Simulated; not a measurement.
Theory: DFT PBE, scalar-relativistic, plane waves, PAW. Settings: cutoff 420 eV, Γ-centred meshes spaced at most about 0.3 Å⁻¹, and about 0.25 Å⁻¹ or finer for metals (2π included), Gaussian smearing. Spin is collinear in cells that carry moments; the others ran without spin or lost their moments.

Formation energies are uncorrected and refer to the elements' standard structures at the same level (F₂ as a molecule).

These are static total energies at zero pressure. Only the structures computed here compete, so a lower one can exist. An odd number of electrons in the primitive cell allows no gap without spin; a larger cell or a magnetic state could open one.

A search for MoF gave 7 distinct relaxed structures. Coordination counts F atoms around Mo (those within 1.25 times the shortest such distance or 1.15 times the sum of covalent radii, 1.27 where that leaves under three; a plus sign parts nearer from farther groups; the shortest distance is added where it exceeds 1.18 times the sum of covalent radii). Cells relaxed within their symmetry can be saddle points.

Q: What is the best candidate for MoF?

A: The one with space group P-6m2 (No. 187), reached from: close-packed anion layers stacked A. It has a = 2.665 Å, c = 4.038 Å, 12.4 Å³/atom, no gap on the mesh. Around Mo lie 6 F at 2.54 Å and 6 Mo at 2.66 Å; F has 6 Mo at 2.54 Å and 6 F at 2.66 Å. Its energy over the elements is −0.38 eV/atom. Whether it is stable depends on the other phases of the system, which aren't compared here. An observed structure of this formula, if there is one, may be missing.

```
Mo F
1.0
     2.66482    0.00000    0.00000
    -1.33241    2.30780    0.00000
     0.00000    0.00000    4.03813
Mo F
1 1
Direct
  0.66667 0.33333 0.50000
  0.00000 0.00000 0.00000
```

Q: How much higher is the F-43m structure with 14.6 Å³/atom and coordination Mo 4 (reached from: SiC type (F-43m))?

A: 0.67 eV/atom. It has the zinc blende type. It has no gap on its mesh. It has parallel moments up to 0.6 μB.

Q: How much higher is the Fd-3m structure with 12.7 Å³/atom and coordination Mo 4+6 from 2.5 Å (reached from: LiIn type (Fd-3m))?

A: 0.38 eV/atom. It has no gap on its mesh.
